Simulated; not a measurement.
# TlCoF₃: reading a single point

```
Co F Tl
1.0
     4.20952    0.00000    0.00000
     0.00000    4.20952    0.00000
     0.00000    0.00000    4.20952
Co F Tl
1 3 1
Direct
  0.00000 0.00000 0.00000
  0.50000 0.00000 0.00000
  0.00000 0.50000 0.00000
  0.00000 0.00000 0.50000
  0.50000 0.50000 0.50000
```

Level: PBE, with U_eff = 3.0 eV on Co d (all-electron-ortho-atomic projectors), collinear spin; 420 eV; 6×6×6 Γ-centred mesh; gaussian occupations (width 0.0542 eV); the program, fixed geometry.

Magnetic state (reached from a saved solution, and it need not be the lowest): Co1 up.

- Band edges: Within 0.7 eV of the edges, the states project mainly on Co d (51 %), F p (34 %) and Tl s (14 %) below the gap and on Co d (94 %) above it.
- Electronic structure: The gap is 2.81 eV, indirect or between spins (the least direct gap found is 3.20 eV).
- Moments: Co1 +2.80 μB of spin moment in Bader basins; net size 3.00 μB a cell.
- Charges: Bader charges in e: Tl +0.87, Co +1.50, F -0.79. In the mean Co gives up most and F takes most.

Origin: a known structure type with other elements, at an estimated volume, so it need not be a known compound. Caveats: no spin-orbit coupling, which can shift this gap by tenths of an eV; gaps of Fe, Co and Ni magnets come out low on these datasets.

Cost: the run behind this (5 atoms in its input) took 75 s on one thread (processor not recorded). The program was a development build.
